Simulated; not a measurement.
## BiPd: the change of formation energy and pressure with volume per atom

Results calculated with an electronic-structure code, not measured. Plane-wave density functional theory, PAW datasets, Gaussian smearing 0.05 eV: one cell in which all forces lie under 0.002 eV/angstrom; stress (xx yy zz yz xz xy) and pressure positive in compression; site moments are of spin alone; formation energy from the elements run alike, uncorrected.

Cell of the first row (space group F-43m, No. 216):
```
CELL_PARAMETERS angstrom
0.00000 3.03350 3.03350
3.03350 0.00000 3.03350
3.03350 3.03350 0.00000
ATOMIC_POSITIONS crystal
Pd 0.00000 0.00000 0.00000
Bi 0.25000 0.25000 0.25000
```

Settings of every row: paw set soft_2; functional r2SCAN; spin treatment none; moment partition spheres; spin axis none; wave cutoff 500 eV; k mesh 10x10x10; SCF start atoms; lower state search light; symmetry use detected.

Atom first moment, atom hubbard u: 0 on all atoms.

Limits: formation energy without spin-orbit coupling on heavy elements; the cell comes from a prototype or a list of computed structures and needn't be the stable phase.

| row | volume per atom (Å³) | formation energy (eV per atom) | pressure (GPa) | energy above relaxed cell (meV per atom) |
| --- | --- | --- | --- | --- |
| 1 | 27.916 | 0.1639 | 2.983 | 10.3 |
| 2 | 28.497 | 0.1561 | 1.408 | 2.47 |
| 3 | 29.079 | ? | ? | ? |
| 4 | 29.66 | 0.1559 | -1.208 | 2.28 |
| 5 | 29.73 | 0.1565 | -1.345 | 2.85 |
| 6 | 30.163 | 0.1613 | -2.153 | 7.65 |
| 7 | 30.242 | 0.1624 | -2.293 | 8.76 |
| 8 | 31.114 | 0.1789 | -3.699 | 25.22 |

Question: what formation energy and pressure should row 3 give?

Worked fit of formation energy. Take u = (V_r/V)^(2/3) − 1 with V_r = 29.73 Å³ an atom, which is twice the finite (Eulerian) strain; such expansions in the strain, on which the Birch-Murnaghan equation of state is built, carry the rest volume and the bulk modulus. The shown rows have u = 0.04286, 0.02864, 0.00157, 0, -0.00959, -0.01132, -0.02988. Least squares give formation energy = 0.15649 − 0.3806 × u + 12.591 × u² + 7.6 × u³ eV per atom; a parabola predicts inner rows, each left out in turn, worse (root mean square 0.0001 against 2.3e-05 eV per atom). All shown rows lie on it to the printed digit. The withheld row has u = 0.01487, so the fit gives 0.15649 − 0.3806 × (0.01487) + 12.591 × (0.01487)² + 7.6 × (0.01487)³ = 0.1536 eV per atom.

The calculation gave 0.1536 eV per atom. The fit meets it to the printed digit.

Worked fit of pressure. Take u = (V_r/V)^(2/3) − 1 with V_r = 29.73 Å³ an atom, which is twice the finite (Eulerian) strain; such expansions in the strain, on which the Birch-Murnaghan equation of state is built, carry the rest volume and the bulk modulus. The shown rows have u = 0.04286, 0.02864, 0.00157, 0, -0.00959, -0.01132, -0.02988. Least squares give pressure = −1.3448 + 87.079 × u + 296.82 × u² + 642 × u³ GPa; a parabola predicts inner rows, each left out in turn, worse (root mean square 0.0084 against 0.0011 GPa). The rows lie off it by 0.000, 0.000, -0.001, 0.000, 0.000, 0.000, 0.000. The pressure vanishes at u = 0.0147, or V = 29.09 Å³ an atom, and there the bulk modulus at fixed shape and fractions is B = −V dP/dV = (2/3)(1 + u) dP/du = 65.1 GPa. The withheld row has u = 0.01487, so the fit gives −1.3448 + 87.079 × (0.01487) + 296.82 × (0.01487)² + 642 × (0.01487)³ = 0.018 GPa.

The calculation gave 0.019 GPa. The fit lies 0.001 GPa (5.2 % of the value, 0.015 % of the column's range) below it, one unit of the last digit.

The other values of row 3: energy above relaxed cell 0 meV per atom.

Cost: 8 timed runs behind this (r2SCAN single point; inputs of 2 atoms) needed 5.4 to 8.4 s of wall time each (median 5.8 s), on 2 threads of Arm Neoverse V2. Launch command: `dft run input.yaml --threads 2 --pin off --max-ram 2662MiB --backend cpu --events-out ev --progress --plain --runs-dir out`. The hosts were shared with other jobs. The program was a development build.
